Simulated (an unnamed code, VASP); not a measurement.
# LaN in two plane-wave programs, part 2 of 2

One calculation is typed for both programs; each brings its own data sets. How far apart do they land? The cell is generated by rule, not measured, and may not be a known phase. The cell is taken from a series of runs on this material, whose earlier steps may have relaxed, scaled, displaced or heated it; both programs get it as it stands.

VASP 6.6.1 and the unnamed code.

So far: The structure; the unnamed code: zone-centre phonons, PBEsol.

### 3. VASP: zone-centre phonons, PBEsol

Level of this step: PBEsol; plane waves and PAW (La, N); invented cell (VASP).

The same cell, functional, mesh and smearing now go to VASP, with its own data sets.

Lines of VASP's logs that name or quote its potential files are left out.

The input, INCAR:

```
SYSTEM = LaN
PREC = Accurate
ENCUT = 600
EDIFF = 1E-08
NELM = 200
ISMEAR = 1
SIGMA = 0.15
LREAL = .FALSE.
ALGO = Normal
GGA = PS
NBANDS = 14
LASPH = .TRUE.
LORBIT = 11
LWAVE = .FALSE.
LCHARG = .FALSE.
ISIF = 2
IBRION = 8
GGA_COMPAT = .FALSE.
LMAXMIX = 6
KPAR = 2
```

The input, POSCAR:

```
LaN
1.0
    3.1239275038      0.0000000000      0.0000000000
    0.0000000000      3.1239275038      0.0000000000
    0.0000000000      0.0000000000      3.1239275038
La N
1 1
Direct
    0.0000000000      0.0000000000      0.0000000000
    0.5000000000      0.5000000000      0.5000000000
```

The input, KPOINTS:

```
Automatic mesh
0
Gamma
12 12 12
0 0 0
```

PAW data sets: La and N (PBE family, release 64).

On the command line:

```console
$ mpirun -np 2 vasp_std
```

Numbers of over 12 decimals in the logs are rounded to 6 here.

Output:

```text
[banner, memory and clock lines left out]
running    2 mpi-ranks, on    1 nodes
 distrk:  each k-point on    1 cores,    2 groups
 distr:  one band on    1 cores,    1 groups

 POSCAR found type information on POSCAR LaN
 POSCAR found :  2 types and       2 ions
|                                                                             |
|               ----> ADVICE to this user running VASP <----                  |
|                                                                             |
|     You enforced a specific xc type in the INCAR file but a different       |
|     [... a line on the potential file left out ...]
|     I HOPE YOU KNOW WHAT YOU ARE DOING!                                     |
|                                                                             |

 LDA part: xc-table for (Slater+PW92), standard interpolation
 POSCAR, INCAR and KPOINTS ok, starting setup
 FFT: planning ... GRIDC
 FFT: planning ... GRID_SOFT
 FFT: planning ... GRID
 WAVECAR not read
 entering main loop
       N       E                     dE             d eps       ncg     rms          rms(c)
DAV:   1     0.128396597857E+03    0.12840E+03   -0.67933E+03  2552   0.199E+03
DAV:   2     0.739733395767E-02   -0.12839E+03   -0.11496E+03  3016   0.256E+02
DAV:   3    -0.167101281040E+02   -0.16718E+02   -0.15564E+02  3536   0.119E+02
DAV:   4    -0.173954196370E+02   -0.68529E+00   -0.67915E+00  3888   0.224E+01
DAV:   5    -0.174395421800E+02   -0.44123E-01   -0.44074E-01  3736   0.489E+00    0.783E+00
DAV:   6    -0.160775310549E+02    0.13620E+01   -0.17801E+01  4432   0.269E+01    0.553E+00
DAV:   7    -0.157250741402E+02    0.35246E+00   -0.24525E+00  4216   0.151E+01    0.218E+00
DAV:   8    -0.156882139022E+02    0.36860E-01   -0.14876E-01  3546   0.366E+00    0.369E-01
DAV:   9    -0.156876398989E+02    0.57400E-03   -0.73740E-03  4146   0.103E+00    0.197E-01
DAV:  10    -0.156881699508E+02   -0.53005E-03   -0.55037E-03  4338   0.728E-01    0.121E-01
DAV:  11    -0.156878690333E+02    0.30092E-03   -0.16927E-03  4422   0.341E-01    0.284E-02
DAV:  12    -0.156878953127E+02   -0.26279E-04   -0.32000E-04  3612   0.208E-01    0.284E-02
DAV:  13    -0.156878968825E+02   -0.15699E-05   -0.29084E-05  3800   0.483E-02    0.206E-02
DAV:  14    -0.156878905088E+02    0.63737E-05   -0.63454E-05  3772   0.738E-02    0.725E-03
DAV:  15    -0.156878906785E+02   -0.16965E-06   -0.10761E-05  4020   0.320E-02    0.165E-03
DAV:  16    -0.156878906492E+02    0.29271E-07   -0.37557E-07  3492   0.497E-03    0.706E-04
DAV:  17    -0.156878906047E+02    0.44529E-07   -0.13960E-07  3920   0.278E-03    0.457E-04
DAV:  18    -0.156878906075E+02   -0.28967E-08   -0.22090E-08  2790   0.120E-03
   1 F= -.15687891E+02 E0= -.15688362E+02  d E =0.141539E-02
 Linear response reoptimize wavefunctions to high precision
DAV:   1    -0.156878906037E+02    0.38315E-08   -0.13354E-09  2564   0.516E-04
DAV:   2    -0.156878906037E+02   -0.11823E-10   -0.34283E-10  1974   0.338E-04
 Linear response DOF=           2
 Linear response progress:
  Degree of freedom:   1/  2
       N       E                     dE             d eps       ncg     rms          rms(c)
RMM:   1    -0.203227308791E+00   -0.20323E+00   -0.12353E+00  8579   0.464E+01
RMM:   2    -0.230621828648E+00   -0.27395E-01   -0.80456E-02  9473   0.328E+00    0.108E-01
RMM:   3    -0.233602588306E+00   -0.29808E-02   -0.27105E-02 12139   0.111E+00    0.715E-02
RMM:   4    -0.234630440864E+00   -0.10279E-02   -0.68072E-03 12972   0.461E-01    0.604E-02
RMM:   5    -0.235770137259E+00   -0.11397E-02   -0.21975E-03 12197   0.302E-01    0.218E-02
RMM:   6    -0.236222233511E+00   -0.45210E-03   -0.10822E-03 13671   0.170E-01    0.941E-03
RMM:   7    -0.236126213446E+00    0.96020E-04   -0.53778E-04 12447   0.117E-01    0.113E-02
RMM:   8    -0.236270530185E+00   -0.14432E-03   -0.19075E-04 13167   0.684E-02    0.786E-03
RMM:   9    -0.236419819044E+00   -0.14929E-03   -0.10470E-04 13245   0.493E-02    0.210E-03
RMM:  10    -0.236465907231E+00   -0.46088E-04   -0.42403E-05 13077   0.326E-02    0.106E-03
RMM:  11    -0.236481316086E+00   -0.15409E-04   -0.24654E-05 14034   0.204E-02    0.669E-04
RMM:  12    -0.236488333441E+00   -0.70174E-05   -0.11682E-05 13806   0.143E-02    0.342E-04
RMM:  13    -0.236479597242E+00    0.87362E-05   -0.65791E-06 12961   0.956E-03    0.414E-04
RMM:  14    -0.236489216042E+00   -0.96188E-05   -0.34148E-06 13270   0.694E-03    0.211E-04
[...]
RMM:  23    -0.236496595266E+00   -0.31019E-06   -0.11799E-07 13345   0.101E-03    0.929E-06
RMM:  24    -0.236496582449E+00    0.12818E-07   -0.43927E-08 14119   0.921E-04    0.203E-05
RMM:  25    -0.236496673509E+00   -0.91060E-07   -0.38922E-08 13717   0.854E-04    0.187E-05
RMM:  26    -0.236496809955E+00   -0.13645E-06   -0.25952E-08 13680   0.811E-04    0.106E-05
RMM:  27    -0.236496933395E+00   -0.12344E-06   -0.29838E-08 13757   0.773E-04    0.174E-06
RMM:  28    -0.236496898790E+00    0.34605E-07   -0.22160E-08 13937   0.737E-04    0.891E-06
RMM:  29    -0.236497005251E+00   -0.10646E-06   -0.24830E-08 13426   0.717E-04    0.111E-06
RMM:  30    -0.236497009651E+00   -0.43995E-08   -0.15782E-08 14132   0.695E-04    0.264E-06
 first order change of Fermi-energy  -0.48220E-02
 force on displaced ion       1 direction 1 :   3.821   0.000   0.000
 Linear response progress:
  Degree of freedom:   2/  2
       N       E                     dE             d eps       ncg     rms          rms(c)
RMM:   1    -0.232176640006E+00   -0.23218E+00    0.67326E-02 12712   0.259E+00
RMM:   2    -0.227892387566E+00    0.42843E-02   -0.12252E-02  9366   0.122E+00    0.136E-01
RMM:   3    -0.229655046014E+00   -0.17627E-02   -0.27005E-03 11088   0.400E-01    0.753E-02
RMM:   4    -0.231029723300E+00   -0.13747E-02   -0.14810E-03 11357   0.276E-01    0.275E-02
RMM:   5    -0.231057595957E+00   -0.27873E-04   -0.21731E-04 12214   0.985E-02    0.757E-03
RMM:   6    -0.231166974257E+00   -0.10938E-03   -0.11275E-04 12823   0.466E-02    0.296E-03
RMM:   7    -0.231168182545E+00   -0.12083E-05   -0.28892E-05 13326   0.273E-02    0.277E-03
RMM:   8    -0.231168448559E+00   -0.26601E-06   -0.93075E-06 12818   0.167E-02    0.111E-03
RMM:   9    -0.231169314506E+00   -0.86595E-06   -0.33282E-06 13152   0.991E-03    0.516E-04
RMM:  10    -0.231169534307E+00   -0.21980E-06   -0.12673E-06 13089   0.589E-03    0.294E-04
RMM:  11    -0.231169869536E+00   -0.33523E-06   -0.19483E-06 13674   0.348E-03    0.227E-04
RMM:  12    -0.231169845340E+00    0.24196E-07   -0.12220E-06 12915   0.239E-03    0.406E-05
RMM:  13    -0.231170001904E+00   -0.15656E-06   -0.16668E-06 13417   0.145E-03    0.275E-05
RMM:  14    -0.231170008000E+00   -0.60960E-08   -0.12527E-06 13290   0.104E-03    0.315E-05
RMM:  15    -0.231170012125E+00   -0.41251E-08   -0.12619E-06 13712   0.736E-04    0.425E-05
RMM:  16    -0.231170051900E+00   -0.39775E-07   -0.61467E-07 12875   0.586E-04    0.682E-05
RMM:  17    -0.231170031788E+00    0.20111E-07   -0.51943E-07 12906   0.505E-04    0.133E-04
RMM:  18    -0.231170040604E+00   -0.88155E-08   -0.21190E-07 13236   0.424E-04    0.170E-04
RMM:  19    -0.231170047691E+00   -0.70871E-08   -0.22068E-07 12460   0.470E-04    0.418E-05
RMM:  20    -0.231170023610E+00    0.24081E-07   -0.24897E-07 12777   0.434E-04    0.694E-05
RMM:  21    -0.231170003917E+00    0.19693E-07   -0.19564E-07 13274   0.343E-04    0.924E-05
RMM:  22    -0.231169997678E+00    0.62386E-08   -0.74255E-08 11969   0.337E-04    0.469E-05
 first order change of Fermi-energy   0.55353E-02
 force on displaced ion       2 direction 1 :   3.826  -0.000   0.000
 Linear response finished
```

From OUTCAR (step 3):

```text
ion  position               nearest neighbor table
   1  0.000  0.000  0.000-   2 2.71   2 2.71   2 2.71   2 2.71   2 2.71   2 2.71   2 2.71   2 2.71

  LATTYP: Found a simple cubic cell.
 ALAT       =     3.1239275038

 Subroutine GETGRP returns: Found 48 space group operations
 (whereof 48 operations were pure point group operations)

The static configuration has the point symmetry O_h .

 Found     84 irreducible k-points:

   k-points           NKPTS =     84   k-points in BZ     NKDIM =     84   number of bands    NBANDS=     14

   dimension x,y,z NGX =    28 NGY =   28 NGZ =   28
   dimension x,y,z NGXF=    56 NGYF=   56 NGZF=   56

   ENCUT  =  600.0 eV  44.10 Ry    6.64 a.u.   6.24  6.24  6.24*2*pi/ulx,y,z

   NELECT =      16.0000    total number of electrons

 k-points in reciprocal lattice and weights: Automatic mesh
   0.00000000  0.00000000  0.00000000       0.001
   0.08333333  0.00000000  0.00000000       0.003
   0.16666667  0.00000000  0.00000000       0.003
   0.25000000  0.00000000  0.00000000       0.003
   0.33333333  0.00000000  0.00000000       0.003
   0.41666667  0.00000000  0.00000000       0.003
   0.50000000  0.00000000  0.00000000       0.002
   0.08333333  0.08333333  0.00000000       0.007
   0.16666667  0.08333333  0.00000000       0.014
[...]
0.50000000  0.50000000  0.41666667       0.003
   0.50000000  0.50000000  0.50000000       0.001

 average (electrostatic) potential at core
       1 -92.0414       2 -56.4647

  Total       -0.0333404     -0.0333404     -0.0333404      0.0000000      0.0000000      0.0000000
  in kB       -1.7521774     -1.7521774     -1.7521774      0.0000000      0.0000000      0.0000000
  external PRESSURE =      -1.7521774 kB  Pullay stress =       0.0000000 kB

  energy-cutoff  :      600.00
  volume of cell :       30.49
      direct lattice vectors                 reciprocal lattice vectors
     3.123927504  0.000000000  0.000000000     0.320109861  0.000000000  0.000000000
     0.000000000  3.123927504  0.000000000     0.000000000  0.320109861  0.000000000
     0.000000000  0.000000000  3.123927504     0.000000000  0.000000000  0.320109861

 POSITION                                       TOTAL-FORCE (eV/Angst)
 -----------------------------------------------------------------------------------
      0.00000      0.00000      0.00000         0.000000      0.000000      0.000000
      1.56196      1.56196      1.56196         0.000000      0.000000      0.000000
 -----------------------------------------------------------------------------------
    total drift:                                0.000000      0.000000      0.000000

 Eigenvectors and eigenvalues of the dynamical matrix
 ----------------------------------------------------

   1 f  =    0.001840 THz     0.011561 2PiTHz    0.061377 cm-1     0.007610 meV
             X         Y         Z           dx          dy          dz
      0.000000  0.000000  0.000000    -0.949743    0.079407   -0.015382
      1.561964  1.561964  1.561964    -0.301309    0.025192   -0.004880

   2 f  =    0.001840 THz     0.011561 2PiTHz    0.061377 cm-1     0.007610 meV
             X         Y         Z           dx          dy          dz
      0.000000  0.000000  0.000000     0.080634    0.915335   -0.253408
      1.561964  1.561964  1.561964     0.025581    0.290392   -0.080394

   3 f  =    0.001840 THz     0.011561 2PiTHz    0.061377 cm-1     0.007610 meV
             X         Y         Z           dx          dy          dz
      0.000000  0.000000  0.000000     0.006339    0.253795    0.918751
      1.561964  1.561964  1.561964     0.002011    0.080517    0.291476

   4 f/i=    8.574219 THz    53.873410 2PiTHz  286.005176 cm-1    35.460106 meV
             X         Y         Z           dx          dy          dz
      0.000000  0.000000  0.000000    -0.213829    0.213829   -0.000000
      1.561964  1.561964  1.561964     0.674001   -0.674001   -0.000000

   5 f/i=    8.574219 THz    53.873410 2PiTHz  286.005176 cm-1    35.460106 meV
             X         Y         Z           dx          dy          dz
      0.000000  0.000000  0.000000    -0.000000   -0.000000   -0.302399
      1.561964  1.561964  1.561964     0.000000   -0.000000    0.953181

   6 f/i=    8.574219 THz    53.873410 2PiTHz  286.005176 cm-1    35.460106 meV
             X         Y         Z           dx          dy          dz
      0.000000  0.000000  0.000000     0.213829    0.213829    0.000000
      1.561964  1.561964  1.561964    -0.674001   -0.674001   -0.000000

 ELASTIC MODULI CONTR FROM IONIC RELAXATION (kBar)
 Direction    XX          YY          ZZ          XY          YZ          ZX
 --------------------------------------------------------------------------------
 XX           0.0000      0.0000      0.0000      0.0000      0.0000      0.0000
 YY           0.0000      0.0000      0.0000      0.0000      0.0000      0.0000
 ZZ           0.0000      0.0000      0.0000      0.0000      0.0000      0.0000
 XY           0.0000      0.0000      0.0000      0.0000      0.0000      0.0000
 YZ           0.0000      0.0000      0.0000      0.0000      0.0000      0.0000
 ZX           0.0000      0.0000      0.0000      0.0000      0.0000      0.0000
 --------------------------------------------------------------------------------
```

### 4. Comparison

Known differences besides the potentials themselves: the cutoff is 420 eV in the unnamed code and 600 eV in VASP; the unnamed code makes its cores anew for this functional, VASP keeps those of its PBE data sets. Total energies have different zeros and are not compared.

Compared:

```csv
quantity,unnamed code,VASP,difference
"optical mode 1 to 3 (imaginary, printed as negative) (cm⁻¹)",-287.4,-286.0,-1.4
```

Modes are paired by rising frequency, not by their patterns, so a pair may set unlike modes beside each other; they are those without the splitting of longitudinal modes.

### 5. Summary of results

```json
{
 "r.m.s. difference of the optical zone-centre modes, each program's sorted by frequency (zone-centre phonons, PBEsol)": "1.4 cm⁻¹"
}
```

The r.m.s. difference of the optical zone-centre modes, each program's sorted by frequency is 1.4 cm⁻¹ (zone-centre phonons, PBEsol). Such differences can come from data sets, numerical settings and the points named under the comparisons, not from the functional's error against experiment.

[Lines on the potential files, build, host, timing and source positions are cut from VASP's logs without a mark.]

[Logs are printed without paths, hosts, clocks, repeated set-up lines and the standing remarks that a program may print on its own settings, such as how far it seeks lower states.]

[Hosts, paths, dates, database ids (printed as entryN), source tags and the programs' standing remarks are cut or masked in the printed files.]

[VASP runs that did not converge can be left out without a line of their own.]
